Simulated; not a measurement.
**MgS: levels along high-symmetry lines**

```
Mg S
1.0
     0.00000    2.84837    2.84837
     2.84837    0.00000    2.84837
     2.84837    2.84837    0.00000
Mg S
1 1
Direct
  0.00000 0.00000 0.00000
  0.25000 0.25000 0.25000
```

Atom numbers follow the list: Mg1, S2.

The conventional cell has a = 5.697 Å, b = 5.697 Å, c = 5.697 Å, α = 90.00°, β = 90.00°, γ = 90.00°. Mg (atom 1) is surrounded by 4 S at 2.47 Å. S (atom 2) is surrounded by 4 Mg at 2.47 Å.

The structure comes from a relaxation in the same program, started in the zincblende type, and has space group F-43m. Whether it is a known phase or the ground state wasn't checked.

These are results of DFT, r2SCAN, all-electron LAPW, scalar-relativistic, not measurements.

Sampling and basis: a Γ-centred 13×13×13 k mesh, Fermi–Dirac smearing of 0.05 eV, basis error target 0.5 meV/atom, no spin polarisation.

Points in fractions of the reciprocal vectors of this cell: Γ (0, 0, 0), X (-0.5, -0.5, 0), U (-0.375, -0.375, 0.25), K (-0.375, 0, 0.375), L (0, 0, 0.5), W (-0.5, -0.25, 0.25). The path joins them by straight lines in the order Γ–X–U–K–Γ–L–W–X; legs that retrace an earlier one aren't tabulated. Energies are in eV from the top of the valence band.

Task: Metal or insulator at this level of theory?

Result: An insulator or semiconductor: gap 4.05 eV, direct at Γ.

Task: Tabulate bands 8 to 14, counted from the lowest band of the run, along the path.

Result: 
| k (1/Å) | point | band 8 | band 9 | band 10 | band 11 | band 12 | band 13 | band 14 |
| --- | --- | --- | --- | --- | --- | --- | --- | --- |
| 0.00 | Γ | -41.81 | -11.68 | 0.00 | 0.00 | 0.00 | 4.05 | 8.54 |
| 0.22 |  | -41.81 | -11.60 | -0.44 | -0.12 | -0.12 | 4.63 | 8.17 |
| 0.44 |  | -41.81 | -11.40 | -1.28 | -0.40 | -0.40 | 5.59 | 7.45 |
| 0.66 |  | -41.81 | -11.12 | -2.05 | -0.71 | -0.71 | 5.38 | 6.84 |
| 0.88 |  | -41.81 | -10.88 | -2.58 | -0.94 | -0.94 | 4.64 | 6.40 |
| 1.10 | X | -41.81 | -10.79 | -2.76 | -1.02 | -1.02 | 4.33 | 6.24 |
| 1.18 |  | -41.81 | -10.79 | -2.75 | -1.08 | -1.02 | 4.39 | 6.30 |
| 1.26 |  | -41.81 | -10.79 | -2.70 | -1.22 | -0.99 | 4.55 | 6.48 |
| 1.34 |  | -41.81 | -10.79 | -2.63 | -1.42 | -0.94 | 4.77 | 6.77 |
| 1.41 |  | -41.81 | -10.79 | -2.54 | -1.64 | -0.88 | 5.03 | 7.16 |
| 1.49 | U | -41.81 | -10.80 | -2.43 | -1.85 | -0.81 | 5.31 | 7.56 |
| 1.63 |  | -41.81 | -10.81 | -2.38 | -1.87 | -0.85 | 5.61 | 7.78 |
| 1.76 |  | -41.81 | -10.81 | -2.37 | -1.78 | -0.99 | 6.03 | 7.93 |
| 1.90 |  | -41.81 | -10.81 | -2.37 | -1.78 | -0.99 | 6.03 | 7.93 |
| 2.03 |  | -41.81 | -10.81 | -2.38 | -1.87 | -0.85 | 5.61 | 7.78 |
| 2.17 | K | -41.81 | -10.80 | -2.43 | -1.85 | -0.81 | 5.31 | 7.56 |
| 2.40 |  | -41.81 | -10.89 | -2.41 | -1.77 | -0.53 | 6.24 | 7.91 |
| 2.64 |  | -41.81 | -11.10 | -2.26 | -1.15 | -0.26 | 6.97 | 7.38 |
| 2.87 |  | -41.81 | -11.37 | -1.57 | -0.55 | -0.08 | 5.83 | 8.02 |
| 3.10 |  | -41.81 | -11.59 | -0.58 | -0.14 | -0.01 | 4.68 | 8.30 |
| 3.34 | Γ | -41.81 | -11.68 | 0.00 | 0.00 | 0.00 | 4.05 | 8.54 |
| 3.53 |  | -41.81 | -11.62 | -0.44 | -0.03 | -0.03 | 4.48 | 8.41 |
| 3.72 |  | -41.81 | -11.47 | -1.34 | -0.12 | -0.12 | 5.27 | 8.29 |
| 3.91 |  | -41.81 | -11.26 | -2.22 | -0.22 | -0.22 | 5.71 | 8.59 |
| 4.10 |  | -41.81 | -11.08 | -2.85 | -0.30 | -0.30 | 5.76 | 8.29 |
| 4.29 | L | -41.81 | -11.01 | -3.08 | -0.32 | -0.32 | 5.73 | 8.17 |
| 4.45 |  | -41.81 | -10.99 | -3.02 | -0.53 | -0.37 | 6.01 | 7.65 |
| 4.61 |  | -41.81 | -10.93 | -2.85 | -1.01 | -0.52 | 6.59 | 6.99 |
| 4.76 |  | -41.81 | -10.86 | -2.59 | -1.50 | -0.77 | 6.35 | 7.41 |
| 4.92 |  | -41.81 | -10.80 | -2.32 | -1.81 | -1.09 | 6.06 | 8.11 |
| 5.07 | W | -41.81 | -10.78 | -2.23 | -1.82 | -1.30 | 5.97 | 8.60 |
| 5.18 |  | -41.81 | -10.78 | -2.34 | -1.69 | -1.27 | 5.74 | 7.90 |
| 5.29 |  | -41.81 | -10.78 | -2.51 | -1.46 | -1.21 | 5.25 | 7.23 |
| 5.40 |  | -41.81 | -10.78 | -2.65 | -1.24 | -1.13 | 4.78 | 6.70 |
| 5.51 |  | -41.81 | -10.79 | -2.73 | -1.08 | -1.05 | 4.45 | 6.36 |
| 5.62 | X | -41.81 | -10.79 | -2.76 | -1.02 | -1.02 | 4.33 | 6.24 |

Kohn–Sham gaps of semilocal functionals usually fall short of measured ones.

The run behind this (2 atoms in its input) took 24 s on one thread (processor not recorded). The program was a development build.
